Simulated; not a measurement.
# Notes on RbNaLiMg

```
Mg Li Rb Na
1.0
    -0.00279    3.49257    3.47446
     3.42448    0.01027    3.46140
     3.40425    3.45928    0.03050
Mg Li Rb Na
1 1 1 1
Direct
  0.00230 0.95250 0.03383
  0.50392 0.48643 0.50072
  0.28531 0.22851 0.26770
  0.74519 0.77125 0.72815
```

Level: PBEsol, no spin polarisation; 420 eV; 5×5×5 (shifted by 0.5, 0, 0 steps) mesh; fermi-dirac occupations (width 0.1 eV); the program, fixed geometry.

**Question.** What do density and ELF say about some of the short contacts?

**Answer.** Mg–Na at 2.75 Å: least valence density 0.12 e/Å³ and ELF 0.21 there. Li–Rb at 2.83 Å: least valence density 0.06 e/Å³ and ELF 0.04 there. Li–Na at 2.85 Å: least valence density 0.07 e/Å³ and ELF 0.12 there. Both are smooth PAW fields, read partly inside the augmentation spheres.

**Question.** What is the formation energy?

**Answer.** 0.89 eV an atom against the elements' usual phases (free molecules for gases, crystals otherwise, with no correction for O₂ or N₂), so at this geometry it isn't bound against them. Relaxing would lower it.

**Question.** What does the stress say?

**Answer.** The pressure is 18.4 GPa (compression positive), so with the atoms held at these fractions the cell would first expand. The principal stresses 16.8, 19.0, 19.3 GPa differ, so its shape would change too.

**Question.** Give the Bader charges.

**Answer.** Bader charges in e: Rb -0.04, Na +0.45, Li +0.77, Mg -1.19. In the mean Li gives up most and Mg takes most.

**Question.** What happens at the Fermi level?

**Answer.** It is a metal, with about 2.5 states/eV a cell as the mean within 0.25 eV of the Fermi level.

Origin: a cell with a point defect, so it need not be a known compound. Caveats: the k mesh is coarse if the cell is a metal; atoms or cell far from equilibrium.

The run behind this (4 atoms in its input) took 35 s of wall time on 2 threads (processor not recorded). The program was a development build.
